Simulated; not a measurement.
Structure search for CaIrC₄N₄

All numbers below come from DFT PBE, scalar-relativistic, plane waves, PAW. Settings: cutoff 420 eV, Γ-centred meshes spaced at most about 0.3 Å⁻¹ (2π included), Gaussian smearing. Spin is collinear.

The zero of energy is the elements' standard structures at the same level (N₂ as a molecule); no fitted shifts are applied.

All energies are static (0 K, no zero-point motion). Only the structures computed here compete, so a lower one can exist. Weakly bound directions are ill-defined at this level, which has no dispersion term (P4/mmm), and this can change margins and order among such cells. These runs have no spin–orbit coupling, which can matter for Ir. Kohn–Sham gaps at this level usually fall short of measured ones. The reference form of C is held partly by dispersion forces, which this level lacks. Another magnetic order may lie lower.

Invented guesses were relaxed alike, and ends that match in structure, energy and magnetic state were merged. ΔE counts from the first row. Coordination counts N atoms around C, Ca and Ir (those within 1.25 times the shortest such distance or 1.15 times the sum of covalent radii, 1.27 where that leaves under three; the shortest distance is added where it exceeds 1.18 times the sum of covalent radii). The ends were matched against large subsets of the Crystallography Open Database and the Materials Project, so a missing match doesn't prove that a structure is unreported.

```tsv
#	reached from	type and space group	atoms	Å³/atom	coordination	ΔE (meV/atom)	gap on mesh (eV)	moments	in databases
1	stacked square cyanide-bridged sheets	P4/mmm (No. 123)	10	40.2	Ca 4, Ir 4 from 3.2 Å, C 1	0	0.44	parallel, 0.5 μB	no match
2	two interpenetrating cyanide-bridged diamond nets	P-43m (No. 215)	10	25.5	Ca 4, Ir 4 from 3.1 Å, C 1	131	0.72	parallel, 0.8 μB	no match
3	two interpenetrating cyanide-bridged diamond nets	P-43m (No. 215)	10	28.3	Ca 4 from 3.7 Å, Ir 4, C 1	498	1.15	parallel, 1.3 μB	no match
```

The lowest: Space group P4/mmm (No. 123), tetragonal, a = 7.822 Å, c = 6.576 Å. Ca has 4 N at 2.36 Å; around Ir lie 4 C at 2.00 Å; C has 1 N at 1.17 Å and 1 Ir at 2.00 Å; N is surrounded by 1 C at 1.17 Å and 1 Ca at 2.36 Å. Its energy over the elements is +0.032 eV/atom. It can't be a ground state, since the elements alone are lower. An observed structure of this formula, if there is one, may be missing.

```yaml
crystal:
  lattice:
    - [7.82201, 0.00000, 0.00000]
    - [0.00000, 7.82201, 0.00000]
    - [0.00000, 0.00000, 6.57585]
  atoms:
    - { symbol: Ca, position: [0.50000, 0.50000, 0.00000] }
    - { symbol: Ir, position: [0.00000, 0.00000, 0.00000] }
    - { symbol: C, position: [0.18083, 0.81917, 0.00000] }
    - { symbol: C, position: [0.81917, 0.18083, 0.00000] }
    - { symbol: C, position: [0.18083, 0.18083, 0.00000] }
    - { symbol: C, position: [0.81917, 0.81917, 0.00000] }
    - { symbol: N, position: [0.28671, 0.71329, 0.00000] }
    - { symbol: N, position: [0.71329, 0.28671, 0.00000] }
    - { symbol: N, position: [0.28671, 0.28671, 0.00000] }
    - { symbol: N, position: [0.71329, 0.71329, 0.00000] }
```

The second: Space group P-43m (No. 215), cubic, a = 6.341 Å. Ca has 4 N at 2.34 Å; Ir is surrounded by 4 C at 1.97 Å; C has 1 N at 1.18 Å and 1 Ir at 1.97 Å; around N lie 1 C at 1.18 Å and 1 Ca at 2.34 Å. The shortest distance is 1.17 Å (C–N) in the first and 1.18 Å (C–N) in the second. Shaken at random and relaxed again, row 3 came back. Cells without such a test can be saddle points.

```
Ca Ir C N
1.0
     6.34071    0.00000    0.00000
     0.00000    6.34071    0.00000
     0.00000    0.00000    6.34071
Ca Ir C N
1 1 4 4
Direct
  0.50000 0.50000 0.50000
  0.00000 0.00000 0.00000
  0.17934 0.17934 0.17934
  0.17934 0.82066 0.82066
  0.82066 0.17934 0.82066
  0.82066 0.82066 0.17934
  0.28656 0.28656 0.28656
  0.28656 0.71344 0.71344
  0.71344 0.28656 0.71344
  0.71344 0.71344 0.28656
```

Some types were kept out of the candidates beforehand, so the set may lack a known form.
